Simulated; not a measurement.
# La3InN (Pm-3m): the equilibrium volume

Aim: the volume at which the pressure of La3InN (Pm-3m) vanishes. The cell was built by placing the elements on the sites of a structure type; the runs don't test whether it is the stable form.

Computed with an electronic-structure code (DFT r²SCAN, scalar-relativistic, plane waves, PAW, unless a step's input says otherwise).

### Step 1. The system as given

It takes space group Pm-3m (No. 221, cubic). Conventional cell: a = 5.145 Å, b = 5.145 Å, c = 5.145 Å, α = 90.00°, β = 90.00°, γ = 90.00°. La (site symmetry 4/mmm) is surrounded by 2 N at 2.57 Å. Around In (site symmetry m-3m) lie 12 La at 3.64 Å. N (site symmetry m-3m) is surrounded by 6 La at 2.57 Å.

Coordinates:

```cif
data_structure
_symmetry_space_group_name_H-M 'P 1'
_symmetry_Int_Tables_number 1
_cell_length_a 5.1445
_cell_length_b 5.1445
_cell_length_c 5.1445
_cell_angle_alpha 90.000
_cell_angle_beta 90.000
_cell_angle_gamma 90.000
_cell_volume 136.16
loop_
_atom_site_label
_atom_site_type_symbol
_atom_site_fract_x
_atom_site_fract_y
_atom_site_fract_z
_atom_site_occupancy
La1 La 0.00000 0.50000 0.50000 1
La2 La 0.50000 0.00000 0.50000 1
La3 La 0.50000 0.50000 0.00000 1
In1 In 0.00000 0.00000 0.00000 1
N1 N 0.50000 0.50000 0.50000 1
```

### Step 2. The first run (r²SCAN, 4×4×4 mesh)

input.yaml

```yaml
crystal:
  lattice:
    - [5.14453607, 0.0, 0.0]
    - [0.0, 5.14453607, 0.0]
    - [0.0, 0.0, 5.14453607]
  atoms:
    - { symbol: La, position: [0.0, 0.5, 0.5] }
    - { symbol: La, position: [0.5, 0.0, 0.5] }
    - { symbol: La, position: [0.5, 0.5, 0.0] }
    - { symbol: In, position: [0.0, 0.0, 0.0] }
    - { symbol: "N", position: [0.5, 0.5, 0.5] }
basis:
  ecutwfc: 500
kpoints:
  mp_grid: { grid: [4, 4, 4] }
hamiltonian:
  xc: r2scan
scf:
  occupations: { method: gaussian, width: 0.1 }
output:
  forces: true
  stress: true
  eigenvalues: true
```

Started as:

```
dft run input.yaml --threads 8 --pin off --max-ram 14336MiB --backend cpu --events-out ev --progress --plain --runs-dir out
```

Standard output (excerpt; [...] marks lines left out):

```text
Warning: RAYON_NUM_THREADS=8 ignored (pool sized by the plan → 8); use --threads N
[...]
Pseudopotentials: kind: paw
Pseudopotential: La, paw, valence charge 11, recommended cutoff 500 eV (meta_gga), La.paw
Pseudopotential: In, paw, valence charge 13, recommended cutoff 500 eV (meta_gga), In.paw
Pseudopotential: N, paw, valence charge 5, recommended cutoff 500 eV (meta_gga), N.paw
Functional definition: r2SCAN
[...]
Crystal: 5 atoms, lattice volume = 136.157 Å³
Basis set: ecut = 500 eV, 3407 PW (Γ), exchange–correlation on 160×160×160 points (64 copies of the dense FFT grid, shifted against one another)
Bands: 31, of which v1, the nominal top of the filled ones, is band 26 counted from 1 (25 counted from 0)
Symmetry: 48 space group operations
Space group: Pm-3m (ITA 221), of the structure as read, at distance tolerance 5.1e-5 Å
k-points: 10 of 64
[...]
SCF iter   1: F=—  HF=-24795.688753 eV  |F-HF|=—  |Δ(HF+E_count)|=         —  Δρ=1.09e-2  dr2=3.31e-1  dr2_τ=8.87e-2  ethr=1.77e-3  ⟨swp⟩=5.4  Hψ=1490  notcnv=0
[...]
SCF iter   8: F=-24795.837281 eV  HF=-24795.837281 eV  |F-HF|=2.26e-9  |Δ(HF+E_count)|=   9.39e-8  Δρ=3.14e-6  dr2=1.78e-8  dr2_τ=8.18e-10  ethr=1.96e-10  ⟨swp⟩=9.8  Hψ=1665  notcnv=0
[...]
SCF converged after 8 iterations
Free energy (F): -24795.837281 eV
[...]
E sigma→0 (E₀):  -24795.830373 eV
Entropy (-TS):   -0.013815 eV (-2.763 meV/atom)
Fermi energy:    11.559925 eV
[...]
--- Forces (eV/Å), atoms counted from 1 ---
  atom   1  La     0.00000000     0.00000000     0.00000000
  atom   2  La     0.00000000    -0.00000000    -0.00000000
  atom   3  La     0.00000000     0.00000000     0.00000000
  atom   4  In    -0.00000000     0.00000000    -0.00000000
  atom   5  N      0.00000000     0.00000000     0.00000000
[...]
--- Stress (GPa, compression-positive) ---
       -0.194672       0.000000       0.000000
        0.000000      -0.194672       0.000000
        0.000000       0.000000      -0.194672
  P = ⅓ Tr σ = -0.1947 GPa (-1.947 kbar)
--- Band table (eV; the first three rows and the last of 10) ---
[...]
```

It took 1.4 s on 8 threads of Arm Neoverse V2, shared host; peak memory 0.89 GiB.

Result: volume 27.231 Å³/atom, pressure -0.19 GPa, no gap.

### Step 3. Relaxing cell and atoms

input.yaml: that of step 2 with these lines changed.

```diff
@@ -14,3 +14,3 @@
 kpoints:
-  mp_grid: { grid: [4, 4, 4] }
+  mp_grid: { grid: [6, 6, 6] }
 hamiltonian:
@@ -18,3 +18,3 @@
 scf:
-  occupations: { method: gaussian, width: 0.1 }
+  occupations: { method: gaussian, width: 0.05 }
 output:
@@ -23 +23,10 @@
   eigenvalues: true
+  write_density: true
+  write_potential: true
+  elf: true
+  volumetric_format: npy
+relax:
+  adjacent_minimum: "off"
+  f_tol: 0.005
+  max_steps: 80
+  cell: { stress_tol: 0.05 }
```

Started as:

```
dft run input.yaml --threads 8 --pin off --max-ram 14336MiB --backend cpu --events-out ev --progress --plain --runs-dir out
```

Standard output (excerpt; [...] marks lines left out):

```text
Warning: RAYON_NUM_THREADS=8 ignored (pool sized by the plan → 8); use --threads N
[...]
[... 5 set-up lines as earlier in the session ...]
[...]
Crystal: 5 atoms, lattice volume = 136.157 Å³
Basis set: ecut = 500 eV, 3407 PW (Γ), exchange–correlation on 160×160×160 points (64 copies of the dense FFT grid, shifted against one another)
Bands: 31, of which v1, the nominal top of the filled ones, is band 26 counted from 1 (25 counted from 0)
[... 2 set-up lines as earlier in the session ...]
k-points: 20 of 216
[...]
--- Stress (GPa, compression-positive) ---
       -0.000968      -0.000000      -0.000000
       -0.000000      -0.000968      -0.000000
       -0.000000      -0.000000      -0.000968
  P = ⅓ Tr σ = -0.0010 GPa (-0.010 kbar)
--- Band table (eV; the first three rows and the last of 20) ---
[...]
--- Relaxed structure (3 steps of the walk, 2 accepted, 1 SCFs on fresh bases) ---
  F+E_penalty+E_count = -24795.83457518 eV   max|allowed force component| = 4.996e-30 eV/Å   (the final SCF, on the basis selected at the relaxed cell)
  cell:  # Å, volume = 135.8144 Å³
    - [5.140222613402066, 0.0, 1.2839532962581572e-34]
    - [0.0, 5.140222613402066, 3.209883240645393e-35]
    - [1.2839532962581572e-34, 3.209883240645393e-35, 5.140222613402066]
  atoms:
    - { symbol: La, position: [-9.50702407379794e-48, 0.5, 0.5] }
    - { symbol: La, position: [0.5, -2.479122906846016e-47, 0.5] }
    - { symbol: La, position: [0.5, 0.5, -1.2487156725550738e-47] }
    - { symbol: In, position: [-1.6839683307941339e-46, 2.3443619769480254e-47, 1.5889170433777845e-47] }
    - { symbol: N, position: [0.5, 0.5, 0.5] }
```

Run time: 8.3 s. Hardware: 8 threads of Arm Neoverse V2, shared host; peak memory 0.97 GiB.

How the relaxation went:

```csv
step,energy from step 1 (meV/atom),largest force component (eV/Å),pressure (GPa),volume (Å³/atom)
1,0.0,0.000,-0.17,27.231
2,0.0,0.000,0.22,27.075
3,0.0,0.000,0.00,27.163
4,0.0,0.000,0.00,27.163
```

Step 1 is the start. Step 2 was tried and not accepted. Step 4 repeats the geometry before it on a plane-wave basis chosen anew for the final cell, which leaves the energy as it was.

Read off: volume 27.163 Å³/atom, pressure 0.00 GPa, no gap.

### Step 4. Summary of results

| quantity | value |
| --- | --- |
| volume | 27.163 Å³/atom |
| pressure | 0.00 GPa |
| conventional cell | a = 5.140 Å, b = 5.140 Å, c = 5.140 Å, α = 90.00°, β = 90.00°, γ = 90.00° |
| gap on the mesh | none (metal) |

**Reading.** The volume stayed near 27.16 Å³/atom, where the pressure is zero within 0.01 GPa. Spin polarisation wasn't allowed in this run.
